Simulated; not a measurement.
Input, command and steps of a relaxation.

```yaml
crystal:
  lattice:
    - [1.9953649609, 1.1520244973, 9.2495287539]
    - [-1.9953649609, 1.1520244973, 9.2495287539]
    - [0.0, -2.3040489946, 9.2495287539]
  atoms:
    - { symbol: Ga, position: [0.4, 0.4, 0.4] }
    - { symbol: Ga, position: [0.6, 0.6, 0.6] }
    - { symbol: Se, position: [0.0, 0.0, 0.0] }
    - { symbol: Se, position: [0.2095, 0.2095, 0.2095] }
    - { symbol: Se, position: [0.7905, 0.7905, 0.7905] }
basis:
  ecutwfc: 420
kpoints:
  mp_grid: { grid: [6, 6, 6] }
hamiltonian:
  xc: pbe
scf:
  occupations: { method: gaussian, width: 0.1 }
  lower_state_search: "off"
output:
  forces: true
  stress: true
  eigenvalues: true
relax:
  adjacent_minimum: "off"
  f_tol: 0.04
  max_steps: 70
  cell: { stress_tol: 0.4 }
```

```bash
dft run input.yaml --threads 1 --pin off --max-ram 2560MiB --backend cpu --events-out ev --progress --plain --runs-dir out
```

All numbers below come from DFT PBE, scalar-relativistic, plane waves, PAW.

Of 9 frames 9 are shown, positions in Å and forces in eV/Å; the SCF threshold varies from step to step. Steps run on the plane waves of an earlier cell, with a Pulay correction in the pressure. The basis is chosen afresh for the last frame, the zero of the energies, and at times for earlier ones too; energy and pressure step there, also at an unchanged geometry. The end is built of layers, and without a dispersion correction their distances are poorly fixed.

```xyz
5
Lattice="1.9954 1.1520 9.2495 -1.9954 1.1520 9.2495 0.0000 -2.3040 9.2495" Properties=species:S:1:pos:R:3:forces:R:3 pbc="T T T" step=1 free_energy_over_end_meV_per_atom=242.93 pressure_GPa=-8.31
Ga    0.0000    0.0000   11.0994    0.0000    0.0000    0.9093
Ga    0.0000    0.0000   16.6492    0.0000    0.0000   -0.9093
Se    0.0000    0.0000    0.0000    0.0000    0.0000    0.0000
Se    0.0000    0.0000    5.8133    0.0000    0.0000    1.6246
Se    0.0000    0.0000   21.9353    0.0000    0.0000   -1.6246
5
Lattice="1.9439 1.1223 8.7989 -1.9439 1.1223 8.7989 0.0000 -2.2447 8.7989" Properties=species:S:1:pos:R:3:forces:R:3 pbc="T T T" step=2 free_energy_over_end_meV_per_atom=37.56 pressure_GPa=-3.76
Ga    0.0000    0.0000   10.6066    0.0000    0.0000    0.1643
Ga    0.0000    0.0000   15.7900    0.0000    0.0000   -0.1643
Se    0.0000    0.0000    0.0000    0.0000    0.0000    0.0000
Se    0.0000    0.0000    5.6994    0.0000    0.0000    0.6491
Se    0.0000    0.0000   20.6972    0.0000    0.0000   -0.6491
5
Lattice="1.8810 1.0860 8.8480 -1.8810 1.0860 8.8480 0.0000 -2.1720 8.8480" Properties=species:S:1:pos:R:3:forces:R:3 pbc="T T T" step=3 free_energy_over_end_meV_per_atom=16.66 pressure_GPa=3.02
Ga    0.0000    0.0000   10.5989    0.0000    0.0000   -0.3537
Ga    0.0000    0.0000   15.9450    0.0000    0.0000    0.3537
Se    0.0000    0.0000    0.0000    0.0000    0.0000    0.0000
Se    0.0000    0.0000    5.9174    0.0000    0.0000   -0.5593
Se    0.0000    0.0000   20.6264    0.0000    0.0000    0.5593
5
Lattice="1.9028 1.0986 9.0235 -1.9028 1.0986 9.0235 0.0000 -2.1972 9.0235" Properties=species:S:1:pos:R:3:forces:R:3 pbc="T T T" step=4 free_energy_over_end_meV_per_atom=6.15 pressure_GPa=-0.31
Ga    0.0000    0.0000   10.7672    0.0000    0.0000    0.1899
Ga    0.0000    0.0000   16.3033    0.0000    0.0000   -0.1899
Se    0.0000    0.0000    0.0000    0.0000    0.0000    0.0000
Se    0.0000    0.0000    6.0310    0.0000    0.0000    0.0552
Se    0.0000    0.0000   21.0395    0.0000    0.0000   -0.0552
5
Lattice="1.8924 1.0926 9.1273 -1.8924 1.0926 9.1273 0.0000 -2.1852 9.1273" Properties=species:S:1:pos:R:3:forces:R:3 pbc="T T T" step=5 free_energy_over_end_meV_per_atom=3.47 pressure_GPa=-0.11
Ga    0.0000    0.0000   10.9021    0.0000    0.0000    0.0410
Ga    0.0000    0.0000   16.4800    0.0000    0.0000   -0.0410
Se    0.0000    0.0000    0.0000    0.0000    0.0000    0.0000
Se    0.0000    0.0000    6.1029    0.0000    0.0000    0.0478
Se    0.0000    0.0000   21.2792    0.0000    0.0000   -0.0478
5
Lattice="1.8842 1.0878 9.2921 -1.8842 1.0878 9.2921 0.0000 -2.1757 9.2921" Properties=species:S:1:pos:R:3:forces:R:3 pbc="T T T" step=6 free_energy_over_end_meV_per_atom=1.85 pressure_GPa=0.11
Ga    0.0000    0.0000   11.0791    0.0000    0.0000    0.0102
Ga    0.0000    0.0000   16.7971    0.0000    0.0000   -0.0102
Se    0.0000    0.0000    0.0000    0.0000    0.0000    0.0000
Se    0.0000    0.0000    6.2521    0.0000    0.0000    0.0194
Se    0.0000    0.0000   21.6241    0.0000    0.0000   -0.0194
5
Lattice="1.8697 1.0794 9.7435 -1.8697 1.0794 9.7435 0.0000 -2.1589 9.7435" Properties=species:S:1:pos:R:3:forces:R:3 pbc="T T T" step=7 free_energy_over_end_meV_per_atom=0.16 pressure_GPa=0.38
Ga    0.0000    0.0000   11.5580    0.0000    0.0000   -0.0774
Ga    0.0000    0.0000   17.6726    0.0000    0.0000    0.0774
Se    0.0000    0.0000    0.0000    0.0000    0.0000    0.0000
Se    0.0000    0.0000    6.6701    0.0000    0.0000   -0.0264
Se    0.0000    0.0000   22.5605    0.0000    0.0000    0.0264
5
Lattice="1.8789 1.0848 9.7774 -1.8789 1.0848 9.7774 0.0000 -2.1696 9.7774" Properties=species:S:1:pos:R:3:forces:R:3 pbc="T T T" step=8 free_energy_over_end_meV_per_atom=-0.26 pressure_GPa=-0.03
Ga    0.0000    0.0000   11.5772    0.0000    0.0000    0.0003
Ga    0.0000    0.0000   17.7550    0.0000    0.0000   -0.0003
Se    0.0000    0.0000    0.0000    0.0000    0.0000    0.0000
Se    0.0000    0.0000    6.7211    0.0000    0.0000   -0.0115
Se    0.0000    0.0000   22.6111    0.0000    0.0000    0.0115
5
Lattice="1.8789 1.0848 9.7774 -1.8789 1.0848 9.7774 0.0000 -2.1696 9.7774" Properties=species:S:1:pos:R:3:forces:R:3 pbc="T T T" step=9 free_energy_over_end_meV_per_atom=0.00 pressure_GPa=-0.03
Ga    0.0000    0.0000   11.5772    0.0000    0.0000    0.0005
Ga    0.0000    0.0000   17.7550    0.0000    0.0000   -0.0005
Se    0.0000    0.0000    0.0000    0.0000    0.0000    0.0000
Se    0.0000    0.0000    6.7211    0.0000    0.0000   -0.0114
Se    0.0000    0.0000   22.6111    0.0000    0.0000    0.0114
```

The start puts this composition into another compound's structure type, which needn't suit it. At the end the space group is R-3m (tolerance 0.05 Å).

The run took 110 s on 1 thread of Arm Neoverse V1, with other jobs on the host, peak memory 0.46 GiB.

The k mesh is coarse.